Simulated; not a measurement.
## CaS (CsCl-type structure)

Method: PBE, scalar-relativistic; no spin polarisation; PAW, 420 eV, Γ-centred 10×10×10 mesh, 0.05 eV Gaussian smearing; PAW files: the program's generated set soft_2.

```
Ca S
1.0
     3.48945    0.00000    0.00000
     0.00000    3.48945    0.00000
     0.00000    0.00000    3.48945
Ca S
1 1
Cartesian
  0.0000 0.0000 0.0000
  1.7447 1.7447 1.7447
```

This is a trial structure; measured cells of the compound in the Crystallography Open Database are in space group Fm-3m (rock salt).

Cell and atoms are those of this level's equilibrium.

The cell has space group Pm-3m (read at 0.01 Å). In it the stress is -0.07, -0.07, -0.07, 0.00, 0.00, 0.00 GPa and the largest force component 0.000 eV/Å. Each change below starts from this cell, without further relaxation. Stress is in GPa, positive in compression, in the order xx, yy, zz, yz, xz, xy; energies are counted from the cell above.

Problem. What happens when atom 2 (S) is moved by 0.12 Å along y?

Solution. The energy changes by 6.2 meV per cell, and the force on it along the shift is -0.106 eV/Å (−F/u = 0.88 eV/Å²). Stress: 0.15, 0.23, 0.15, 0.00, 0.00, 0.00. The gap on the mesh goes from 1.35 eV to 1.38 eV.
```
atom  Fx (eV/Å)      Fy     Fz
 Ca1      0.000   0.106  0.000
  S2      0.000  -0.106  0.000
```
In a harmonic crystal the energy would rise by −½F·u = ½ × 0.88 × 0.12² eV = 6.4 meV, which matches.

Problem. One atom was moved along a Cartesian axis, and these forces appeared. Which atom, and about how far?
```tsv
atom	Fx (eV/Å)	Fy	Fz
Ca1	0.000	-0.190	0.000
S2	0.000	0.190	0.000
```

Solution. Atom 1 (Ca) is moved by 0.20 Å along y; the energy changes by 18.0 meV per cell. Moving the other atom the opposite way is the same thing.

Problem. What stress follows from an engineering strain of -1 % in yz, atoms carried along?

Solution. -0.06, -0.07, -0.07, -0.03, 0.00, 0.00 GPa; the energy changes by 0.0 meV per cell.

Problem. What stress follows from an engineering strain of 1 % in xy, atoms carried along?

Solution. -0.07, -0.07, -0.06, 0.00, 0.00, 0.03 GPa; the energy changes by 0.0 meV per cell.

Problem. All atoms and the cell are disturbed at random:
```
CELL_PARAMETERS angstrom
3.51385 -0.01376 -0.02504
-0.01376 3.49313 0.01563
-0.02504 0.01563 3.49485
ATOMIC_POSITIONS crystal
Ca 0.01666 0.98595 0.99310
S 0.48334 0.51405 0.50690
```
Give the energy change, the stress and the forces.

Solution. 9.9 meV per cell; stress -0.83, 0.19, 0.06, 0.17, -0.22, -0.41 GPa. The gap on the mesh goes from 1.35 eV to 1.41 eV.
```tsv
atom	Fx (eV/Å)	Fy	Fz
Ca1	-0.088	0.078	0.022
S2	0.088	-0.078	-0.022
```

Problem. All atoms and the cell are disturbed at random:
```xyz
2
Lattice="3.4685 -0.0369 -0.0126 -0.0369 3.4890 0.0212 -0.0126 0.0212 3.5076" Properties=species:S:1:pos:R:3 pbc="T T T"
Ca   -0.0060    0.0031    0.0005
S     1.7155    1.7336    1.7576
```
Give the energy change, the stress and the forces.

Solution. 1.3 meV per cell; stress 1.08, -0.01, -0.99, 0.04, -0.05, -0.07 GPa. The gap on the mesh goes from 1.35 eV to 1.27 eV.
```tsv
atom	Fx (eV/Å)	Fy	Fz
Ca1	0.009	-0.003	0.001
S2	-0.009	0.003	-0.001
```

Semilocal functionals underestimate band gaps, commonly by a third or more.

Time and hardware: 7 timed runs behind this (PBE single point; inputs of 2 atoms) took 2.4 to 12 s of wall time each (median 4.1 s), on 2 threads of Arm Neoverse V1. Launch command: `dft run input.yaml --threads 2 --pin off --max-ram 2662MiB --backend cpu --events-out ev --progress --plain --runs-dir out`. The hosts were shared, so the times are rough. The program was a development build.
